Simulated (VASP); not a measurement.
# Si: phonon-limited transport, 4 variants

Si, Fd-3m (no. 227), 2 atoms in the cell. LDA, Boltzmann transport, phonon-limited lifetimes; PAW potentials Si (LDA set).

| Variation | Electron mobility at 300 K (cm^2/(V s)) | Hole mobility at 300 K (cm^2/(V s)) | Electrons less holes for that mobility (10^18 cm^-3) | Holes less electrons for that mobility (10^18 cm^-3) | Seebeck coefficient under electron doping at 300 K (uV/K) |
|---|---|---|---|---|---|
| six relaxation-time approximations in one run (SERTA shown) | 1580 | 652 | 0.10 | 0.10 | -636 |
| pseudo matrix elements (VDQ) | 1580 | 652 | 0.10 | 0.10 | -636 |
| tetrahedra beside two broadenings (tetrahedra shown) | 1580 | 652 | 0.10 | 0.10 | -636 |
| range of doping | 1556 | 638 | 1.00 | 1.00 | -439 |

Limits: Points of the mesh where the interpolated phonons come out imaginary (near Gamma, with a small supercell) are skipped; the supercell of the potential isn't shown to be converged; convergence in the dense mesh isn't shown: a finer one can change the values by tens of percent, and electrons in a sharp valley severalfold; scattering by impurities isn't included.

## Input of the first row

INCAR.step1:
```
PREC = Accurate
ENCUT = 320
EDIFF = 1E-8
LREAL = F
LASPH = T
LWAVE = F
LCHARG = F
ALGO = Normal
NELM = 100
ISMEAR = 0
SIGMA = 0.01
EFERMI = MIDGAP
GGA = CA
IBRION = 2
ISIF = 3
NSW = 60
EDIFFG = -0.001
```

INCAR.step2:
```
PREC = Accurate
ENCUT = 320
EDIFF = 1E-7
LREAL = F
LASPH = T
LWAVE = F
LCHARG = F
ALGO = Normal
NELM = 100
ISMEAR = 0
SIGMA = 0.01
EFERMI = MIDGAP
GGA = CA
IBRION = 6
NFREE = 2
POTIM = 0.015
NSW = 1
ELPH_POT_GENERATE = T
ELPH_POT_LATTICE = 0.0000000000 2.7007633999 2.7007633999 2.7007633999 0.0000000000 2.7007633999 2.7007633999 2.7007633999 0.0000000000
KPAR = 2
```

INCAR.step3:
```
PREC = Accurate
ENCUT = 320
EDIFF = 1E-8
LREAL = F
LASPH = T
LWAVE = F
LCHARG = F
ALGO = Normal
NELM = 100
ISMEAR = 0
SIGMA = 0.01
EFERMI = MIDGAP
GGA = CA
ELPH_MODE = TRANSPORT
ELPH_IGNORE_IMAG_PHONONS = T
ELPH_SCATTERING_APPROX = SERTA MRTA_LAMBDA MRTA_TAU ERTA_LAMBDA ERTA_TAU CRTA
ELPH_ISMEAR = -24
KPAR = 8
ELPH_SELFEN_CARRIER_DEN = -1e17 1e17
ELPH_SELFEN_TEMPS = 200 300 400
TRANSPORT_NEDOS = 501
ELPH_FERMI_NEDOS = 2001
```

KPOINTS.step1:
```
k-points
0
Gamma
  10 10 10
```

KPOINTS.step2:
```
Automatic mesh
0
Gamma
  2 2 2
  0 0 0
```

KPOINTS.step3:
```
k-points
0
Gamma
  6 6 6
```

KPOINTS_ELPH:
```
Automatic mesh
0
Gamma
  31 31 31
  0 0 0
```

POSCAR.step1:
```
Si
1.0
    0.0000000000      2.7218511865      2.7218511865
    2.7218511865      0.0000000000      2.7218511865
    2.7218511865      2.7218511865      0.0000000000
Si
2
Direct
    0.5000000000      0.5000000000      0.5000000000
    0.7500000000      0.7500000000      0.7500000000
```

POSCAR.step2:
```
Si
 1.0000000000000000
     0.0000000000000000    8.1022901995749468    8.1022901995749468
     8.1022901995749468    0.0000000000000000    8.1022901995749468
     8.1022901995749468    8.1022901995749468    0.0000000000000000
 Si
  54
Direct
  0.1666666666666667  0.1666666666666667  0.1666666666666667
  0.1666666666666667  0.1666666666666667  0.4999999999999999
  0.1666666666666667  0.1666666666666667  0.8333333333333334
  0.1666666666666667  0.4999999999999999  0.1666666666666666
  0.1666666666666667  0.4999999999999999  0.4999999999999999
  0.1666666666666669  0.5000000000000002  0.8333333333333331
  0.1666666666666667  0.8333333333333334  0.1666666666666667
  0.1666666666666665  0.8333333333333334  0.5000000000000000
  0.1666666666666667  0.8333333333333334  0.8333333333333334
  0.4999999999999999  0.1666666666666667  0.1666666666666666
  0.4999999999999999  0.1666666666666667  0.4999999999999999
  0.5000000000000002  0.1666666666666669  0.8333333333333331
  0.4999999999999999  0.4999999999999999  0.1666666666666667
  0.4999999999999999  0.4999999999999999  0.4999999999999999
  0.4999999999999999  0.4999999999999999  0.8333333333333335
  0.5000000000000000  0.8333333333333335  0.1666666666666665
  0.5000000000000002  0.8333333333333336  0.4999999999999998
  0.4999999999999998  0.8333333333333331  0.8333333333333336
  0.8333333333333334  0.1666666666666667  0.1666666666666667
  0.8333333333333334  0.1666666666666665  0.5000000000000000
  0.8333333333333334  0.1666666666666667  0.8333333333333334
  0.8333333333333335  0.5000000000000000  0.1666666666666665
  0.8333333333333336  0.5000000000000002  0.4999999999999998
  0.8333333333333331  0.4999999999999998  0.8333333333333336
  0.8333333333333334  0.8333333333333334  0.1666666666666667
  0.8333333333333334  0.8333333333333334  0.5000000000000000
  0.8333333333333334  0.8333333333333334  0.8333333333333334
  0.2500000000000000  0.2500000000000000  0.2500000000000000
  0.2500000000000001  0.2500000000000001  0.5833333333333333
  0.2499999999999999  0.2499999999999999  0.9166666666666666
  0.2499999999999999  0.5833333333333331  0.2500000000000001
  0.2500000000000001  0.5833333333333333  0.5833333333333333
  0.2499999999999999  0.5833333333333335  0.9166666666666666
  0.2500000000000002  0.9166666666666667  0.2499999999999998
  0.2499999999999998  0.9166666666666666  0.5833333333333335
  0.2499999999999999  0.9166666666666666  0.9166666666666666
  0.5833333333333331  0.2499999999999999  0.2500000000000001
  0.5833333333333333  0.2500000000000001  0.5833333333333333
  0.5833333333333335  0.2499999999999999  0.9166666666666666
  0.5833333333333333  0.5833333333333333  0.2500000000000001
  0.5833333333333333  0.5833333333333333  0.5833333333333333
  0.5833333333333333  0.5833333333333333  0.9166666666666669
  0.5833333333333334  0.9166666666666666  0.2499999999999999
  0.5833333333333333  0.9166666666666669  0.5833333333333333
  0.5833333333333335  0.9166666666666666  0.9166666666666666
  0.9166666666666667  0.2500000000000002  0.2499999999999998
  0.9166666666666665  0.2499999999999997  0.5833333333333336
  0.9166666666666666  0.2499999999999999  0.9166666666666666
  0.9166666666666665  0.5833333333333333  0.2500000000000001
  0.9166666666666669  0.5833333333333333  0.5833333333333333
  0.9166666666666666  0.5833333333333335  0.9166666666666666
  0.9166666666666666  0.9166666666666666  0.2499999999999999
  0.9166666666666666  0.9166666666666666  0.5833333333333335
  0.9166666666666666  0.9166666666666666  0.9166666666666666
```

Commands (each step's output is kept before the next begins):
```
cat potpaw_LDA.64/Si/POTCAR > POTCAR
cp INCAR.step1 INCAR
cp KPOINTS.step1 KPOINTS
cp POSCAR.step1 POSCAR
mpirun -np 8 vasp_std > vasp.out
cp CONTCAR POSCAR
cp INCAR.step2 INCAR
cp KPOINTS.step2 KPOINTS
cp POSCAR.step2 POSCAR
mpirun -np 8 vasp_std > vasp.out
cp CONTCAR_ELPH POSCAR
cp INCAR.step3 INCAR
cp KPOINTS.step3 KPOINTS
mpirun -np 8 vasp_std > vasp.out
```

Changes of the last row against the first:
```
(step 3)
- ELPH_SCATTERING_APPROX = SERTA MRTA_LAMBDA MRTA_TAU ERTA_LAMBDA ERTA_TAU CRTA
- ELPH_SELFEN_CARRIER_DEN = -1e17 1e17
- ELPH_SELFEN_TEMPS = 200 300 400
+ ELPH_SCATTERING_APPROX = SERTA
+ ELPH_SELFEN_CARRIER_DEN = -1e20 -1e19 -1e18 -1e16 1e16 1e18 1e19 1e20
+ ELPH_SELFEN_TEMPS = 300 500
```

VASP 6.6.1 took 966 s on 8 cores (AMD EPYC 7R13 (Zen 3)), a shared host.
